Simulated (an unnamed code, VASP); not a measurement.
# Cross-check of Al2SiCN2 (twisted h-AlN/h-SiC alternating trilayer, 46.83 deg) between VASP and the unnamed code, part 2 of 2

Aim: how closely do two programs agree when they are given the same cell, functional and k mesh? The cell is taken from a series of runs on this material, whose earlier steps may have relaxed, scaled, displaced or heated it; both programs get it as it stands.

VASP 6.6.1 and the unnamed code.

So far: The starting structure; VASP: single point, PBE with D3(BJ), pair 1; the unnamed code: single point, PBE with D3(BJ), pair 1.

### Step 4. Differences

Known differences besides the potentials themselves: fixed occupations in the unnamed code, narrow Gaussian smearing in VASP; the cutoff is 420 eV in the unnamed code and 520 eV in VASP (PREC = Accurate, projectors in real space). Total energies have different zeros and are not compared.

The two programs side by side:

```tsv
quantity	unnamed code	VASP	difference
gap on the k mesh (eV)	1.972	1.964	+0.009
```

Forces on 9 of the 114 atoms, those with the largest forces and the largest differences (eV/Å; atoms numbered as in POSCAR):

```tsv
atom	unnamed code x, y, z	VASP x, y, z
Al9	-0.828, 1.045, 0.051	-0.832, 1.047, 0.052
Al15	0.216, -1.097, -0.099	0.218, -1.100, -0.099
Al24	0.089, -0.208, 0.062	0.090, -0.212, 0.055
Al28	-0.604, 0.726, -0.087	-0.605, 0.727, -0.089
N53	0.205, 1.124, -0.252	0.204, 1.128, -0.253
N73	-0.861, -0.105, 0.303	-0.866, -0.107, 0.304
C96	-0.924, -0.376, 0.038	-0.922, -0.384, 0.040
C101	1.216, 0.165, 0.027	1.216, 0.172, 0.029
C103	-0.491, -0.585, 0.048	-0.487, -0.583, 0.054
```

The forces differ by 2.4 meV/Å r.m.s., which is 0.7 % of the r.m.s. force of 0.343 eV/Å (both taken over all components). A gap on the mesh is an upper bound, since the band edges may lie between its points. Where the cell holds vacuum, a pressure given here is an average over it and none of the material.

### Step 5. VASP: single point, PBE with D3(BJ), pair 2

A single point takes one fixed geometry, so differences don't come from the geometry; what else differs is listed under the comparison.

File INCAR:

```
SYSTEM = Al2SiCN2
PREC = Accurate
ENCUT = 520
EDIFF = 1E-06
NELM = 120
ISMEAR = 0
SIGMA = 0.01
LREAL = Auto
ALGO = Normal
GGA = PE
IVDW = 12
NBANDS = 320
LORBIT = 11
LWAVE = .FALSE.
LCHARG = .FALSE.
ISIF = 2
LASPH = .TRUE.
GGA_COMPAT = .FALSE.
EFERMI = MIDGAP
NCORE = 4
```

File POSCAR:

```
Al2SiCN2
1.0
   13.5780000000      0.0000000000      0.0000000000
   -6.7890000000     11.7588900000      0.0000000000
    0.0000000000      0.0000000000     20.3500000000
Al N Si C
38 38 19 19
Direct
    0.1720400000      0.7746100000      0.3767800000
    0.2741600000      0.0363500000      0.3439400000
    0.1229300000      0.1449300000      0.3701800000
    0.2270900000      0.4120300000      0.3764000000
    0.3308300000      0.6743000000      0.3596200000
    0.4344500000      0.9396800000      0.3403400000
    0.3967500000      0.2970200000      0.3694500000
    0.4904500000      0.5691100000      0.3565900000
    0.5936400000      0.8414200000      0.3700100000
    0.7061200000      0.1089900000      0.3326400000
    0.5400300000      0.1987700000      0.3159200000
    0.6453300000      0.4637300000      0.3272000000
    0.7456600000      0.7254300000      0.3571700000
    0.8742700000      0.0076600000      0.3729500000
    0.8071800000      0.3616200000      0.3133600000
    0.8985900000      0.6147700000      0.3523000000
    0.0190500000      0.8888200000      0.3890100000
    0.9690200000      0.2553800000      0.3323700000
    0.0627400000      0.5122000000      0.3520500000
    0.1640000000      0.7473800000      0.6598500000
    0.2818700000      0.0191300000      0.6150500000
    0.1318000000      0.1349300000      0.6161600000
    0.2428900000      0.3869300000      0.6579300000
    0.3332800000      0.6496300000      0.6788700000
    0.4331000000      0.9010400000      0.6328400000
    0.3822700000      0.2745700000      0.6618100000
    0.4926900000      0.5444500000      0.6797300000
    0.5953300000      0.8096000000      0.6648400000
    0.7009000000      0.0726500000      0.6380200000
    0.5418900000      0.1727100000      0.6440400000
[... 78 atom lines left out ...]
    0.0220300000      0.2786300000      0.5112300000
    0.8748800000      0.0193800000      0.4767200000
    0.2587600000      0.9857000000      0.5111100000
    0.1045900000      0.7192600000      0.5116600000
    0.9388700000      0.4491800000      0.4863000000
    0.9948200000      0.8727700000      0.4924600000
```

File KPOINTS:

```
Automatic mesh
0
Gamma
1 1 1
0 0 0
```

Potentials, in the order of the species: Al, N, Si and C (PBE family, release 64).

The run is started by

```console
$ mpirun -np 16 vasp_gam
```

Numbers of over 12 decimals in the logs are rounded to 6 here.

Output:

```text
[... set-up lines as in an earlier step ...]
 entering main loop
       N       E                     dE             d eps       ncg     rms          rms(c)
DAV:   1     0.411151175019E+04    0.41115E+04   -0.19907E+05   656   0.121E+03
DAV:   2    -0.182852117714E+03   -0.42944E+04   -0.40776E+04   928   0.271E+02
DAV:   3    -0.929792975160E+03   -0.74694E+03   -0.73857E+03   824   0.116E+02
DAV:   4    -0.964783306543E+03   -0.34990E+02   -0.34813E+02   800   0.300E+01
[...]
DAV:  27    -0.798081257530E+03   -0.62952E-05   -0.26662E-07   544   0.664E-04    0.381E-04
DAV:  28    -0.798081261188E+03   -0.36584E-05   -0.29713E-07   536   0.501E-04    0.361E-04
DAV:  29    -0.798081261915E+03   -0.72693E-06   -0.11036E-07   568   0.468E-04
   1 F= -.81895070E+03 E0= -.81895070E+03  d E =0.000000E+00
```

From OUTCAR (step 5):

```text
  FREE ENERGIE OF THE ION-ELECTRON SYSTEM (eV)
  ---------------------------------------------------
  free  energy   TOTEN  =      -818.9506971849 eV

  energy  without entropy=     -818.9506971849  energy(sigma->0) =     -818.95069718
```

### Step 6. The unnamed code: single point, PBE with D3(BJ), pair 2

The same cell, functional and mesh now go to the unnamed code, which takes its cutoff from its data sets.

The cell is taken from a series of runs on this material, whose earlier steps may have relaxed, scaled, displaced or heated it; both programs get it as it stands.

File input.yaml:

```yaml
crystal:
  lattice:
    - [13.578, 0.0, 0.0]
    - [-6.789, 11.75889, 0.0]
    - [0.0, 0.0, 20.35]
  atoms:
    - { symbol: Al, position: [0.17204, 0.77461, 0.37678] }
    - { symbol: "N", position: [0.18669, 0.65144, 0.36339] }
    - { symbol: Al, position: [0.27416, 0.03635, 0.34394] }
    - { symbol: "N", position: [0.28877, 0.9116, 0.34914] }
    - { symbol: Al, position: [0.12293, 0.14493, 0.37018] }
    - { symbol: "N", position: [0.13619, 0.02051, 0.35841] }
    - { symbol: Al, position: [0.22709, 0.41203, 0.3764] }
    - { symbol: "N", position: [0.25135, 0.28579, 0.39266] }
    - { symbol: Al, position: [0.33083, 0.6743, 0.35962] }
    - { symbol: "N", position: [0.3492, 0.55028, 0.36242] }
    - { symbol: Al, position: [0.43445, 0.93968, 0.34034] }
    - { symbol: "N", position: [0.45274, 0.81781, 0.35178] }
    - { symbol: Al, position: [0.39675, 0.29702, 0.36945] }
    - { symbol: "N", position: [0.39745, 0.1758, 0.32951] }
    - { symbol: Al, position: [0.49045, 0.56911, 0.35659] }
    - { symbol: "N", position: [0.50582, 0.4429, 0.34746] }
    - { symbol: Al, position: [0.59364, 0.84142, 0.37001] }
    - { symbol: "N", position: [0.60887, 0.71618, 0.35515] }
    - { symbol: Al, position: [0.70612, 0.10899, 0.33264] }
    - { symbol: "N", position: [0.72706, 0.9929, 0.36861] }
    - { symbol: Al, position: [0.54003, 0.19877, 0.31592] }
    - { symbol: "N", position: [0.56064, 0.07598, 0.31825] }
    - { symbol: Al, position: [0.64533, 0.46373, 0.3272] }
    - { symbol: "N", position: [0.66378, 0.34171, 0.3095] }
    - { symbol: Al, position: [0.74566, 0.72543, 0.35717] }
    - { symbol: "N", position: [0.76598, 0.60904, 0.33143] }
    - { symbol: Al, position: [0.87427, 0.00766, 0.37295] }
    - { symbol: "N", position: [0.86865, 0.86535, 0.38138] }
    - { symbol: Al, position: [0.80718, 0.36162, 0.31336] }
    - { symbol: "N", position: [0.83215, 0.24142, 0.30996] }
    - { symbol: Al, position: [0.89859, 0.61477, 0.3523] }
    - { symbol: "N", position: [0.92724, 0.5025, 0.32963] }
    - { symbol: Al, position: [0.01905, 0.88882, 0.38901] }
    - { symbol: "N", position: [0.02058, 0.74945, 0.38721] }
    - { symbol: Al, position: [0.96902, 0.25538, 0.33237] }
    - { symbol: "N", position: [0.99314, 0.13654, 0.34093] }
    - { symbol: Al, position: [0.06274, 0.5122, 0.35205] }
    - { symbol: "N", position: [0.08887, 0.39287, 0.35255] }
    - { symbol: Si, position: [0.74814, 0.03254, 0.45907] }
    - { symbol: C, position: [0.77031, 0.1801, 0.46718] }
    - { symbol: Si, position: [0.81405, 0.46589, 0.48558] }
    - { symbol: C, position: [0.83653, 0.60761, 0.48653] }
    - { symbol: Si, position: [0.65063, 0.20134, 0.47527] }
    - { symbol: C, position: [0.6698, 0.34351, 0.48328] }
    - { symbol: Si, position: [0.49462, 0.93758, 0.49117] }
    - { symbol: C, position: [0.50886, 0.07876, 0.47867] }
    - { symbol: Si, position: [0.70975, 0.62, 0.5033] }
    - { symbol: C, position: [0.72588, 0.75897, 0.50372] }
    - { symbol: Si, position: [0.54623, 0.36235, 0.49073] }
    - { symbol: C, position: [0.56492, 0.50017, 0.50933] }
    - { symbol: Si, position: [0.38972, 0.10422, 0.48376] }
    - { symbol: C, position: [0.40269, 0.24653, 0.47526] }
    - { symbol: Si, position: [0.60223, 0.77673, 0.50737] }
    - { symbol: C, position: [0.6124, 0.91163, 0.48699] }
    - { symbol: Si, position: [0.43737, 0.51414, 0.51965] }
    - { symbol: C, position: [0.46174, 0.65732, 0.52107] }
    - { symbol: Si, position: [0.27038, 0.26412, 0.48211] }
    - { symbol: C, position: [0.29265, 0.39528, 0.52416] }
    - { symbol: Si, position: [0.12741, 0.9942, 0.52246] }
    - { symbol: C, position: [0.14012, 0.13533, 0.5096] }
    - { symbol: Si, position: [0.33824, 0.67449, 0.51927] }
    - { symbol: C, position: [0.36187, 0.8184, 0.5147] }
    - { symbol: Si, position: [0.16091, 0.40565, 0.53867] }
    - { symbol: C, position: [0.1951, 0.55265, 0.52263] }
    - { symbol: Si, position: [0.00197, 0.1326, 0.51649] }
    - { symbol: C, position: [0.02203, 0.27863, 0.51123] }
    - { symbol: Si, position: [0.8628, 0.8772, 0.4744] }
    - { symbol: C, position: [0.87488, 0.01938, 0.47672] }
    - { symbol: Si, position: [0.245, 0.84444, 0.53325] }
    - { symbol: C, position: [0.25876, 0.9857, 0.51111] }
    - { symbol: Si, position: [0.07921, 0.57587, 0.50439] }
    - { symbol: C, position: [0.10459, 0.71926, 0.51166] }
    - { symbol: Si, position: [0.91161, 0.30337, 0.48317] }
    - { symbol: C, position: [0.93887, 0.44918, 0.4863] }
    - { symbol: Si, position: [0.98556, 0.73321, 0.47854] }
    - { symbol: C, position: [0.99482, 0.87277, 0.49246] }
    - { symbol: Al, position: [0.164, 0.74738, 0.65985] }
    - { symbol: "N", position: [0.19263, 0.63492, 0.67943] }
    - { symbol: Al, position: [0.28187, 0.01913, 0.61505] }
    - { symbol: "N", position: [0.28191, 0.88016, 0.62428] }
    - { symbol: Al, position: [0.1318, 0.13493, 0.61616] }
    - { symbol: "N", position: [0.13179, 0.99545, 0.61523] }
    - { symbol: Al, position: [0.24289, 0.38693, 0.65793] }
    - { symbol: "N", position: [0.23905, 0.25266, 0.66364] }
    - { symbol: Al, position: [0.33328, 0.64963, 0.67887] }
    - { symbol: "N", position: [0.35089, 0.526, 0.68463] }
    - { symbol: Al, position: [0.4331, 0.90104, 0.63284] }
    - { symbol: "N", position: [0.45354, 0.7913, 0.66966] }
    - { symbol: Al, position: [0.38227, 0.27457, 0.66181] }
    - { symbol: "N", position: [0.39953, 0.15279, 0.64409] }
    - { symbol: Al, position: [0.49269, 0.54445, 0.67973] }
    - { symbol: "N", position: [0.50334, 0.41591, 0.67506] }
    - { symbol: Al, position: [0.59533, 0.8096, 0.66484] }
    - { symbol: "N", position: [0.61368, 0.68718, 0.67636] }
    - { symbol: Al, position: [0.7009, 0.07265, 0.63802] }
    - { symbol: "N", position: [0.71759, 0.94943, 0.64725] }
    - { symbol: Al, position: [0.54189, 0.17271, 0.64404] }
    - { symbol: "N", position: [0.5554, 0.04666, 0.63648] }
    - { symbol: Al, position: [0.64454, 0.4368, 0.661] }
    - { symbol: "N", position: [0.66474, 0.31398, 0.65599] }
    - { symbol: Al, position: [0.75242, 0.70617, 0.65848] }
    - { symbol: "N", position: [0.76735, 0.57958, 0.65764] }
    - { symbol: Al, position: [0.85543, 0.96686, 0.63122] }
    - { symbol: "N", position: [0.875, 0.84848, 0.6504] }
    - { symbol: Al, position: [0.80771, 0.33645, 0.6481] }
    - { symbol: "N", position: [0.82777, 0.21514, 0.63771] }
    - { symbol: Al, position: [0.90896, 0.59727, 0.6574] }
    - { symbol: "N", position: [0.9343, 0.47701, 0.65395] }
    - { symbol: Al, position: [0.0093, 0.85659, 0.64017] }
    - { symbol: "N", position: [0.02891, 0.74041, 0.66557] }
    - { symbol: Al, position: [0.96824, 0.24295, 0.61236] }
    - { symbol: "N", position: [0.98061, 0.10935, 0.60813] }
    - { symbol: Al, position: [0.07892, 0.50068, 0.65007] }
    - { symbol: "N", position: [0.10891, 0.38209, 0.62874] }
kpoints:
  mp_grid: { grid: [1, 1, 1] }
hamiltonian:
  xc: pbe
  dispersion: d3bj
scf:
  occupations: { method: fixed }
output:
  forces: true
  populations: intrinsic
  dos:
    method: { smearing: { sigma: 0.08 } }
    de: 0.1
    projected:
      site_lists:
        Al: [Al]
        C: [C]
        "N": ["N"]
        Si: [Si]
        layer_1: [0, 1, 2, 3, 4, 5, 6, 7, 8, 9, 10, 11, 12, 13, 14, 15, 16, 17, 18, 19, 20, 21, 22, 23, 24, 25, 26, 27, 28, 29, 30, 31, 32, 33, 34, 35, 36, 37]
        layer_2: [38, 39, 40, 41, 42, 43, 44, 45, 46, 47, 48, 49, 50, 51, 52, 53, 54, 55, 56, 57, 58, 59, 60, 61, 62, 63, 64, 65, 66, 67, 68, 69, 70, 71, 72, 73, 74, 75]
        layer_3: [76, 77, 78, 79, 80, 81, 82, 83, 84, 85, 86, 87, 88, 89, 90, 91, 92, 93, 94, 95, 96, 97, 98, 99, 100, 101, 102, 103, 104, 105, 106, 107, 108, 109, 110, 111, 112, 113]
  eigenvalues: true
  write_density: true
  write_potential: true
  volumetric_format: npy
```

The run is started by

```console
$ dft run input.yaml --threads 4 --pin off --max-ram 8192MiB --backend cpu --events-out ev --progress --plain --runs-dir out
```

Output:

```text
[...]
Crystal: 114 atoms, lattice volume = 3249.126 Å³
Basis set: ecut = 420 eV, 63501 PW (Γ), exchange–correlation on 192×192×288 points (8 copies of the dense FFT grid, shifted against one another)
Bands: 342, of which v1, the nominal top of the filled ones, is band 228 counted from 1 (227 counted from 0)
Symmetry: 1 space group operations
[...]
k-points: 1
[...]
atom 114  N     -0.00835311     0.00339927     0.00786060
  max |Σ_I F_I| component: 8.71e-5 eV/Å
--- Band table (eV) ---
  k-point 0: bands = [... 224 lower, -0.2004, -0.1883, -0.1775, -0.0526, 2.0027, 2.1424, 2.2159, 2.3121, ... 110 higher]
--- intrinsic populations: 114 sites ---
  site symbol       q [e]
     0     Al      1.8750
     1      N      6.1341
     2     Al      1.8943
     3      N      6.1282
     4     Al      1.8645
     5      N      6.1449
     6     Al      1.8627
     7      N      6.0698
[...]
110     Al      1.8994
   111      N      6.0871
   112     Al      1.8822
   113      N      6.0774
  spilling = 0.000000 (of n_electrons = 456.000000)
```

Wall time 62 s (4 threads of Arm Neoverse V1, shared host); peak memory 3.6 GiB.

### Step 7. Comparison

Both answers:

```tsv
quantity	unnamed code	VASP	difference
gap on the k mesh (eV)	2.055	2.049	+0.007
```

The largest component of a force difference here is 14 meV/Å. A gap on the mesh is an upper bound, since the band edges may lie between its points. Where the cell holds vacuum, a pressure given here is an average over it and none of the material.

### Step 8. What came out

```
r.m.s. force difference (single point, PBE with D3(BJ), pair 1)         : 0.69 % of the r.m.s. force
difference in gap on the k mesh (single point, PBE with D3(BJ), pair 2) : 0.0068 eV
```

The r.m.s. force difference is 0.69 % of the r.m.s. force (single point, PBE with D3(BJ), pair 1), within the 3 % picked in this series as the mark of a large difference. Such differences can come from data sets, numerical settings and the points named under the comparisons, not from the functional's error against experiment.

[Lines on the potential files, build, host, timing and source positions are cut from VASP's logs without a mark.]

[Logs are printed without paths, hosts, clocks, repeated set-up lines and the standing remarks that a program may print on its own settings, such as how far it seeks lower states.]

[Hosts, paths, dates, database ids (printed as entryN), source tags and the programs' standing remarks are cut or masked in the printed files.]

[VASP runs that did not converge can be left out without a line of their own.]
